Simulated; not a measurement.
These are results of DFT PBE, scalar-relativistic, plane waves, PAW, not measurements. All cells share a 420 eV cutoff and Γ-centred k meshes spaced at most about 0.3 Å⁻¹ (about 0.25 or finer for metals, 2π included). Collinear spin in cells that started with moments and kept them past the coarse steps, no spin elsewhere.

Each of these unrelaxed guesses is relaxed in cell and atoms within its symmetry. A guess keeps its type if space group and coordination stay and the shape of the cell changes little (axis ratios within about 15 %, angles within 6°); the volume may change.

1. AlRhC4N4 (collinear spin from parallel moments)

```
CELL_PARAMETERS angstrom
5.83412 0.00000 0.00000
0.00000 5.83412 0.00000
0.00000 0.00000 5.83412
ATOMIC_POSITIONS crystal
Al 0.00000 0.00000 0.00000
Rh 0.50000 0.50000 0.50000
C 0.18555 0.18555 0.18555
C 0.18555 0.81445 0.81445
C 0.81445 0.18555 0.81445
C 0.81445 0.81445 0.18555
N 0.30134 0.30134 0.30134
N 0.30134 0.69866 0.69866
N 0.69866 0.30134 0.69866
N 0.69866 0.69866 0.30134
```

2. SnGeO4

```
CELL_PARAMETERS angstrom
3.52907 -3.52907 0.00000
3.52907 3.52907 0.00000
0.00000 0.00000 3.35656
ATOMIC_POSITIONS crystal
Sn 0.00000 0.00000 0.00000
Ge 0.50000 0.50000 0.50000
O 0.69290 0.30710 0.00000
O 0.19290 0.19290 0.50000
O 0.30710 0.69290 0.00000
O 0.80710 0.80710 0.50000
```

3. K2Nb2O

```
CELL_PARAMETERS angstrom
4.29385 0.00000 0.00000
-2.14692 3.71858 0.00000
0.00000 0.00000 7.71333
ATOMIC_POSITIONS crystal
K 0.00000 0.00000 0.30035
K 0.00000 0.00000 0.69965
Nb 0.33333 0.66667 0.88583
Nb 0.66667 0.33333 0.11417
O 0.00000 0.00000 0.00000
```

4. LaGdO2 (collinear spin from parallel moments)

```
CELL_PARAMETERS angstrom
3.79684 0.00000 0.00000
0.00000 3.79684 0.00000
0.00000 0.00000 5.42036
ATOMIC_POSITIONS crystal
La 0.50000 0.50000 0.50000
Gd 0.00000 0.00000 0.00000
O 0.00000 0.00000 0.50000
O 0.50000 0.50000 0.00000
```

Problem. Which keep their type?

Solution. Guesses 1, 2 and 4 keep their type.

```tsv
guess	kept	start group	end group	V start (Å³/atom)	V end	b/a and c/a, end over start	nearest neighbours start	nearest neighbours end
1	yes	P-43m	P-43m	19.9	21.6	1.00, 1.00	Al 4, C 1, N 1, Rh 4	Al 4, C 1, N 1, Rh 4
2	yes	Cmmm	Cmmm	13.9	11.1	1.02, 0.99	Ge 6, O 3, Sn 6	Ge 6, O 3, Sn 6
3	no	P-3m1	P-3m1	24.6	26.9	1.00, 1.96	K 1, Nb 6, O 8	K 9, Nb 3, O 6
4	yes	P4/mmm	P4/mmm	19.5	16.1	1.00, 0.99	Gd 6, La 6, O 6	Gd 6, La 6, O 6
```

Neighbours count within 15 % of an atom's shortest distance; end groups are read at 0.02 Å (0.05 Å in metals).

In such compounds of Gd a zero gap at this level may well be an artefact, since no Hubbard U is applied. A magnetic state wasn't ruled out in cells without spin, among them K2Nb2O P-3m1. The magnetic state reached may not be the lowest. Cells relaxed within their symmetry can be saddle points.

Timing: 4 of the runs behind this (PBE cell relaxation; inputs of 4 to 10 atoms) needed 10 s to 3 min of wall time each, on one thread of various AMD EPYC, Arm Neoverse and Intel Xeon processors. Launch command: `dft run input.yaml --threads 1 --pin off --max-ram 2560MiB --backend cpu --events-out ev --progress --plain --runs-dir out`. The hosts were shared, and the program was a development build.
